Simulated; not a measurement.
**LaSi2 (ThSi2 type): other levels of theory at one geometry**

An exercise on one series of results from a longer session: the logs are not shown, and one member is left open.

Program: an electronic-structure code. Level of theory: DFT at several levels, plane waves, PAW. These are calculated values, not measurements.

3 further runs of the same task are left out: 3 that didn't finish.

### The system as given

It takes space group I4_1/amd (No. 141, tetragonal). Conventional cell: a = 4.331 Å, b = 4.331 Å, c = 13.911 Å, α = 90.00°, β = 90.00°, γ = 90.00°. La (site symmetry -4m2) is surrounded by 12 Si at 3.16 to 3.28 Å. Around Si (site symmetry 2mm) lie 3 Si at 2.36 to 2.44 Å and 6 La at 3.16 to 3.28 Å.

Coordinates:

```
CELL_PARAMETERS angstrom
-2.16565 2.16565 6.95534
2.16565 -2.16565 6.95534
2.16565 2.16565 -6.95534
ATOMIC_POSITIONS crystal
La 0.00000 0.00000 0.00000
La 0.75000 0.25000 0.50000
Si 0.41515 0.41515 0.00000
Si 0.16515 0.66515 0.50000
Si 0.33485 0.83485 0.50000
Si 0.58485 0.58485 0.00000
```

This cell comes from an earlier session at PBE: 21.747 Å³/atom at 0.02 GPa, on a 10×10×10 mesh, a metal on this mesh.

Levels to run: PBE+SOC; r²SCAN; PBEsol; LDA. Hardware: 4 threads of Intel Xeon Platinum 8488C (Sapphire Rapids), shared host.

Set-up of the first run:

Input file input.yaml:

```yaml
crystal:
  lattice:
    - [-2.1656487444, 2.1656487444, 6.9553352675]
    - [2.1656487444, -2.1656487444, 6.9553352675]
    - [2.1656487444, 2.1656487444, -6.9553352675]
  atoms:
    - { symbol: La, position: [0.0, 0.0, 0.0] }
    - { symbol: La, position: [0.75, 0.25, 0.5] }
    - { symbol: Si, position: [0.4151460367, 0.4151460367, 0.0] }
    - { symbol: Si, position: [0.1651460367, 0.6651460367, 0.5] }
    - { symbol: Si, position: [0.3348539633, 0.8348539633, 0.5] }
    - { symbol: Si, position: [0.5848539633, 0.5848539633, 0.0] }
basis:
  ecutwfc: 420
  ecutrho_ratio: 4
kpoints:
  mp_grid: { grid: [10, 10, 10] }
hamiltonian:
  xc: pbe
scf:
  occupations: { method: gaussian, width: 0.05 }
output:
  forces: true
  stress: true
  eigenvalues: true
  populations: true
  hubbard: { sites: [{ species: La, l: f }] }
  dos: { projected: true, de: 0.02 }
  write_density: true
  write_potential: true
  elf: true
  volumetric_format: npy
magnetization:
  noncollinear: true
  spin_orbit: true
```

Launch:

```sh
> dft run input.yaml --threads 4 --pin off --max-ram 8192MiB --backend cpu --events-out ev --progress --plain --runs-dir out
```

Steps of the session up to this table: PBE+SOC; r²SCAN; PBEsol; LDA.

One table of the session follows, with a row left open; its other results are not shown here.

| level | pressure (GPa) |
| --- | --- |
| PBE | 0.0 |
| LDA | -4.3 |
| PBEsol | ? |
| PBE+SOC | 0.0 |
| r²SCAN | 0.1 |

Estimate the missing values for PBEsol.

**Answer.** pressure (GPa): -2.7. In the column «pressure (GPa)» it lies between LDA (-4.3) and PBE (0.0).

The pressure runs from -4.3 GPa (LDA) to 0.1 GPa (r²SCAN); a negative pressure means that level wants a smaller cell, a positive one a larger cell. Total energies of different levels have different zeros and can't be compared.

Wall-clock times with 6 atoms in the input: LDA single point, 5.4 s; PBEsol single point, 5.8 s; r2SCAN single point, 15 s; PBE single point, 42 s; PBE single point with spin-orbit coupling, 47 s. They ran on 4 threads of Intel Xeon Platinum 8488C (Sapphire Rapids). This isn't a like-for-like benchmark. The machines were shared with other jobs. The program was a development build.
